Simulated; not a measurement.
Put Ge7As in R-3m (No. 166): Ge on 6c, 18h and 18h; As on 6c. The guess for Ge7As was proposed by analogy with related compounds.

The calculation used DFT PBE, scalar-relativistic, plane waves, PAW. Cutoff 420 eV, Γ-centred mesh, Gaussian smearing, no spin polarisation.

Formation energies are uncorrected and refer to the elements' standard structures at the same level.

Problem. Which cell and coordinates does it relax to?

Solution.

Space group R-3m:H (No. 166). a = 8.178 Å, b = 8.178 Å, c = 20.426 Å, α = 90.00°, β = 90.00°, γ = 120.00°
```tsv
atom	site	symmetry	x	y	z
Ge	6c	3m	0.6667	0.3333	0.7716
Ge	18h	.m	0.8323	0.1677	0.7287
Ge	18h	.m	0.1641	0.8359	0.7723
As	6c	3m	0.3333	0.6667	0.7323
```

Ge on a site of symmetry 3m has 4 Ge at 2.50–2.52 Å; Ge on a site of symmetry m has 4 Ge at 2.50–2.53 Å; Ge on a second site of symmetry m has 3 Ge at 2.49–2.51 Å and 1 As at 2.53 Å; As is surrounded by 3 Ge at 2.53 Å and 1 As at 2.68 Å. Another local minimum with the same sites may exist.

Problem. And its energy and gap?

Solution. The formation energy is +0.06 eV/atom and the gap on the 6×6×6 mesh of the 16-atom cell is 0 eV (a metal). The separate elements lie lower, so it is unstable against them.

The last run used Gaussian smearing of 0.10 eV. The reference form of As is held partly by dispersion forces, which this level lacks. Symmetry constrained the relaxation, so the result can be a saddle point. Another cell of the same search, in P-3m1, lies 51 meV/atom lower, so this cell isn't the stable form at this level.

Timing: 3 of the runs behind this (PBE cell relaxation; inputs of 16 atoms) took 4 to 22 min of wall time each, on one thread of Intel Xeon at 2.5 GHz (Skylake/Cascade Lake). Launch command: `dft run input.yaml --threads 1 --pin off --max-ram 2560MiB --backend cpu --events-out ev --progress --plain --runs-dir out`. The hosts were shared, and the program was a development build.
